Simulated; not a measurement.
## A substitution in ThN

All numbers are results of PBE, scalar-relativistic (spin polarisation where moments were expected) in a plane-wave PAW code at 420 eV, Gaussian smearing of 0.05 eV, not measurements.

ThN was relaxed to zero pressure in the rocksalt structure.

The structure is cubic, space group Fm-3m (No. 225). Conventional cell: a = 5.173 Å, b = 5.173 Å, c = 5.173 Å, α = 90.00°, β = 90.00°, γ = 90.00°. Th (site symmetry m-3m) has 6 N at 2.59 Å as nearest neighbours. N (site symmetry m-3m) has 6 Th at 2.59 Å as nearest neighbours. Neighbours are those within 15 % of a site's shortest distance, so a longer bond may be listed from one end only.

Results for ThN: a (Å) 5.173, V (Å³/atom) 17.30, shortest unlike bond (Å) 2.59, gap (eV) metal, B0 (GPa) 178, E_f (eV/atom) -1.54.

Problem. All N is replaced by P and the cell relaxed again in the same space group. What comes out?

Solution. ThP: a (Å) 5.857, V (Å³/atom) 25.11, shortest unlike bond (Å) 2.93, gap (eV) metal, B0 (GPa) 112, E_f (eV/atom) -1.57.

The volume changes by +45.1 %, or +13.2 % in mean length, and the shortest unlike bond by 0.34 Å. The bulk modulus goes from 178.4 to 112.2 GPa, as V^−1.2: with like bonding the larger cell is the softer.

The heavy elements are treated without spin–orbit coupling. E_f is the formation energy from the elements run alike, at 0 K, without zero-point energy or any correction for the binding of gas molecules or dispersion between the molecules, chains or layers of the solid elements; it is good to about 0.01 eV/atom as a calculation.

All runs used the PAW datasets of the set soft_2.

Replacing N by P expands the lattice and lowers the bulk modulus from 178.4 to 112.2 GPa, yet hardly changes the formation energy. The expansion follows from the larger valence shell of P, whose 3p orbitals are more diffuse than N 2p. Longer, less polar Th–P bonds spread the cohesion over a larger volume, so the lattice resists compression less.

The similar formation energies do not imply equally strong bonds. Forming the nitride requires breaking the very strong triple bond of N₂, whereas the P–P single bonds of elemental phosphorus cost much less. The slightly more negative value for ThP is therefore compatible with weaker Th–P bonding.

Both compounds are metallic, as electron counting suggests: thorium has four valence electrons and a pnictide ion takes up three, leaving one for states probably of mainly Th 6d character, with some 5f admixture. Substitution within the group leaves this count unchanged. The two end members alone do not show whether N and P would mix on the anion sublattice, though the size mismatch suggests limited solubility.

Time and hardware: 16 of the runs behind this (PBE single point; inputs of 2 atoms) took 1.7 to 12 s of wall time each (median 1.9 s), on 2 threads (processor not recorded). The program was a development build.
